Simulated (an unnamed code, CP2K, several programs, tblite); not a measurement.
Energy against volume for an ordered 4-atom cell of AlGaN2 on the rocksalt lattice (P4/mmm), at fixed shape and fractional coordinates, computed by several methods (PBE and r2SCAN, where shown, with plane waves in the unnamed code); the cell shown is that of r2SCAN. With free coordinates or axes held, a curve is too stiff, and on another method's shape its minimum isn't the method's own volume. Space group P4/mmm (No. 123), tetragonal; a = 2.923 Å, c = 4.137 Å in the conventional setting, 8.83 Å³ an atom. Around Al lie 6 N at 2.07 Å; around N lie 4 Ga at 2.07 Å and 2 Al at 2.07 Å; around Ga lie 6 N at 2.07 Å; around N lie 4 Al at 2.07 Å and 2 Ga at 2.07 Å. The calculation is spin-unpolarised, and the structure need not be a phase that has been made. Energies count from each curve's lowest point; fits are third-order Birch-Murnaghan.

```yaml
crystal:
  lattice:
    - [2.92256, 0.00000, 0.00000]
    - [0.00000, 2.92256, 0.00000]
    - [0.00000, 0.00000, 4.13723]
  atoms:
    - { symbol: Al, position: [0.00000, 0.00000, 0.00000] }
    - { symbol: N, position: [0.00000, 0.00000, 0.50000] }
    - { symbol: Ga, position: [0.50000, 0.50000, 0.50000] }
    - { symbol: N, position: [0.50000, 0.50000, 0.00000] }
```

light PBE (260 eV and a coarse mesh), on the shape of the cell shown:
```tsv
V (Å³/atom)	E (meV/atom)
8.128	92.11
8.481	25.77
8.834	0.00
9.188	38.10
9.541	44.40
9.895	73.28
```
The points scatter about the fit by more than 0.3 meV an atom, since at so low a cutoff the number of plane waves jumps with the volume, so no fit is quoted.

Task: PBE/SZV (CP2K), on the shape of the cell shown, gives
```
V (Å³/atom)  E (meV/atom)
      7.774        339.27
      8.304        154.93
      8.834         50.30
      9.364          2.83
      9.895          0.00
```
What equilibrium volume and bulk modulus follow?

Result: V₀ = 9.67 Å³ an atom and B₀ = 202 GPa. The lowest point lies at an end of the range, so the fit is barely bracketed.

GFN2-xTB (tblite), on the shape of the cell shown, as a cluster of 72 atoms at the zone centre:

| V (Å³/atom) | E (meV/atom) |
| --- | --- |
| 7.774 | 25.56 |
| 8.304 | 0.00 |
| 8.834 | 23.44 |
| 9.364 | 80.87 |
| 9.895 | 160.08 |

V₀ = 8.28 Å³ an atom and B₀ = 235 GPa.

PBE, on the shape of its own relaxed cell:
```
V (Å³/atom)  E (meV/atom)
      8.554         26.53
      8.827          6.29
      9.100          0.00
      9.373          5.61
      9.646         21.34
```
V₀ = 9.10 Å³ an atom and B₀ = 232 GPa.

r2SCAN, on the shape of its own relaxed cell:
```tsv
V (Å³/atom)	E (meV/atom)
8.304	28.85
8.569	6.82
8.834	0.00
9.099	6.18
9.364	23.46
```
V₀ = 8.83 Å³ an atom and B₀ = 261 GPa.

Wall times, where recorded: PBE single point in the unnamed code (11 runs, 4 atoms), 0.44 to 1.6 s each on 2 threads; r2SCAN single point in the unnamed code (5 runs, 4 atoms), 3.6 to 3.8 s each on 2 threads. They ran on Arm Neoverse V1. Each time covers all that its run computed. The hosts were shared, so the times are rough. The unnamed code was a development build.
